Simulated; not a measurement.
A trial structure of SiC4 was built thus: 4-, 5-connected net, elements by coordination (C2/m, No. 12). Lengths were set from tabulated atomic sizes, so they are only a guess.

```
Si C
1.0
     2.56769   -1.81646    0.00000
     2.56769    1.81646    0.00000
    -1.33395    0.00000    3.90581
Si C
1 4
Direct
  0.50000 0.50000 0.00000
  0.15750 0.15750 0.65500
  0.84250 0.84250 0.34500
  0.66370 0.66370 0.67500
  0.33630 0.33630 0.32500
```

Theory: DFT PBE, scalar-relativistic, plane waves, PAW. Cutoff 420 eV, Gaussian smearing, Γ-centred meshes. Cell and atoms relax first on a coarse mesh and then on a finer one. In between, the cell is made exact in the group found at 0.06 Å. In metals the finer mesh still leaves noise of several meV/atom or more. The steps can't lower the symmetry of their start. No spin polarisation in the relaxation; trial moments died out in a coarse test.

A guess keeps its type if space group and coordination stay and the shape of the cell changes little (axis ratios within about 15 %, angles within 6°); the volume may change.

Q: Does this structure survive the relaxation?

A: It doesn't keep its type. The symmetry stays C2/m (No. 12). The volume per atom grows by 81.7 %, from 7.3 to 13.2 Å³. The shortest distance goes from 1.71 Å (C–C) to 1.37 Å (C–C). Counting neighbours within 15 % of an atom's shortest distance, the start has C 5, Si 4 and the end C 2, Si 4. In detail, at the end Si is surrounded by 4 C at 1.96 Å and 2 C at 2.41 Å; C on its first site has 2 C at 1.37–1.41 Å and 1 Si at 1.96 Å; C on its second site is surrounded by 2 C at 1.41–1.42 Å, 1 Si at 1.96 Å, 1 C at 2.30 Å and 1 Si at 2.41 Å.

```cif
data_structure
_symmetry_space_group_name_H-M 'C2/m'
_symmetry_Int_Tables_number 12
_cell_length_a 4.8308
_cell_length_b 7.1699
_cell_length_c 4.1504
_cell_angle_alpha 90.000
_cell_angle_beta 112.896
_cell_angle_gamma 90.000
_cell_volume 132.43
loop_
_atom_site_label
_atom_site_type_symbol
_atom_site_symmetry_multiplicity
_atom_site_Wyckoff_symbol
_atom_site_fract_x
_atom_site_fract_y
_atom_site_fract_z
_atom_site_occupancy
Si1 Si 2 b 0.50000 0.00000 0.00000 1
C1 C 4 i 0.15284 0.00000 0.55166 1
C2 C 4 i 0.65048 0.00000 0.62528 1
```

The last run used a 10×10×10 mesh for its 5-atom cell and Gaussian smearing of 0.10 eV. No dispersion correction is applied, so the spacing and binding between layers, chains or molecules are poorly described. Symmetry constrained the relaxation, so the result can be a saddle point. Another cell of SiC4 relaxed alike, in P-1, lies 0.39 eV/atom lower, so this cell isn't the stable form at this level.

Wall-clock times, where recorded: PBE single point (3 runs, 5 atoms), 1.7 to 7.5 s each; PBE cell relaxation (4 runs, 5 to 10 atoms), 44 s to 5.7 min each. They ran on one thread of Arm Neoverse V1. Launch command: `dft run input.yaml --threads 1 --pin off --max-ram 2560MiB --backend cpu --events-out ev --progress --plain --runs-dir out`. The times give a sense of scale, and aren't a controlled comparison. The hosts were shared, and the program was a development build.
